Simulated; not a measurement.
A relaxed cell of Sn2Ge is given with its symmetry left out. The cell was found from a proposed guess, not taken from experiment.

All numbers below come from an electronic-structure code, DFT PBE, scalar-relativistic, plane waves, PAW. Cutoff 420 eV, Γ-centred mesh, Gaussian smearing, no spin polarisation.

```yaml
crystal:
  lattice:
    - [4.51108, 0.00000, 0.00000]
    - [-2.25554, 3.90671, 0.00000]
    - [0.00000, 0.00000, 11.09077]
  atoms:
    - { symbol: Sn, position: [0.00000, 0.00000, 0.87117] }
    - { symbol: Sn, position: [0.33333, 0.66667, 0.77332] }
    - { symbol: Sn, position: [0.00000, 0.00000, 0.12883] }
    - { symbol: Sn, position: [0.66667, 0.33333, 0.22668] }
    - { symbol: Ge, position: [0.33333, 0.66667, 0.53000] }
    - { symbol: Ge, position: [0.66667, 0.33333, 0.47000] }
```

The zero of energy is the elements' standard structures at the same level; no fitted shifts are applied. The references include grey tin.

(1) Find its symmetry and describe it.

(2) What is its formation energy per atom?

(3) Is it a metal?

Answers

(1) P-3m1 (No. 164), with Sn and Ge ordered on diamond sites. Conventional cell: a = 4.511 Å, c = 11.091 Å. Sn on its first site has 4 Sn at 2.82–2.86 Å; Sn on its second site is surrounded by 1 Ge at 2.70 Å and 3 Sn at 2.82 Å; around Ge lie 3 Ge at 2.69 Å and 1 Sn at 2.70 Å.

(2) +0.09 eV/atom. It can't be a ground state, since the elements alone are lower.

(3) Yes, bands cross the Fermi level on the 12×12×4 mesh.

The last run used a 12×12×4 mesh (in the run's order of axes) for its 6-atom cell and Gaussian smearing of 0.10 eV. The zero gap may come from the functional, which often closes small gaps. Symmetry constrained the relaxation, so the result can be a saddle point. Another cell of the same search, in P-3m1, lies 51 meV/atom lower, so this cell isn't the stable form at this level.

Time and hardware: 3 of the runs behind this (PBE cell relaxation; inputs of 6 atoms) took 19 s to 3.6 min of wall time each, on one thread of Intel Xeon at 2.7 GHz. Launch command: `dft run input.yaml --threads 1 --pin off --max-ram 2560MiB --backend cpu --events-out ev --progress --plain --runs-dir out`. The hosts were shared, so the times are rough. The program was a development build.
